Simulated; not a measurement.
Method: DFT PBE, scalar-relativistic, plane waves, PAW. All cells share a 420 eV cutoff and Γ-centred k meshes spaced at most about 0.3 Å⁻¹ (about 0.25 or finer for metals, 2π included). Collinear spin in cells that started with moments and kept them past the coarse steps, no spin elsewhere.

All energies are static (0 K, no zero-point motion).

Two relaxed structures of Zr3TiTe:

A. (site moments Ti 1.3 μB)

```yaml
crystal:
  lattice:
    - [5.23272, 0.00000, 0.00000]
    - [0.00000, 5.23272, 0.00000]
    - [0.00000, 0.00000, 5.23272]
  atoms:
    - { symbol: Zr, position: [0.00000, 0.50000, 0.50000] }
    - { symbol: Zr, position: [0.50000, 0.00000, 0.50000] }
    - { symbol: Zr, position: [0.50000, 0.50000, 0.00000] }
    - { symbol: Ti, position: [0.00000, 0.00000, 0.00000] }
    - { symbol: Te, position: [0.50000, 0.50000, 0.50000] }
```

B. (no spin)

```yaml
crystal:
  lattice:
    - [4.98472, 0.00000, 0.00000]
    - [0.00000, 4.98472, 0.00000]
    - [0.00000, 0.00000, 4.98472]
  atoms:
    - { symbol: Zr, position: [0.50000, 0.00000, 0.50000] }
    - { symbol: Zr, position: [0.00000, 0.50000, 0.50000] }
    - { symbol: Zr, position: [0.50000, 0.50000, 0.00000] }
    - { symbol: Ti, position: [0.50000, 0.50000, 0.50000] }
    - { symbol: Te, position: [0.00000, 0.00000, 0.00000] }
```

Question: Which placement of the atoms is lower in energy, and by how much?

Answer: B is lower, by 146 meV/atom. The two share one framework of sites and differ in which element sits where. A has the antiperovskite type, space group Pm-3m (No. 221), 28.7 Å³/atom and no gap on its mesh; B has the antiperovskite type, space group Pm-3m (No. 221), 24.8 Å³/atom and no gap. Counting Ti or Zr atoms around Te (for each partner element, those within 1.25 times its shortest distance or 1.15 times the sum of covalent radii, where it is the nearest in units of that sum or under 1.3), A has Te 6 and B has Te 12. Their magnetic states differ too. The denser one is the lower, and pressure would at first widen the difference. Even the lower one lies +0.57 eV/atom against the reference forms of the elements (uncorrected), so neither is stable at this level. Both come from invented guesses.

These runs have no spin–orbit coupling, which can matter for Te. A magnetic state wasn't ruled out in cells without spin, among them Pm-3m at 24.8 Å³/atom. The magnetic state reached may not be the lowest. Cells relaxed within their symmetry can be saddle points.

Of two of the runs behind this (PBE cell relaxation; inputs of 5 atoms), the shorter needed 76 s of wall time and the longer 4.8 min, on one thread of AMD EPYC (Zen 3). Launch command: `dft run input.yaml --threads 1 --pin off --max-ram 2560MiB --backend cpu --events-out ev --progress --plain --runs-dir out`. The hosts were shared, and the program was a development build.
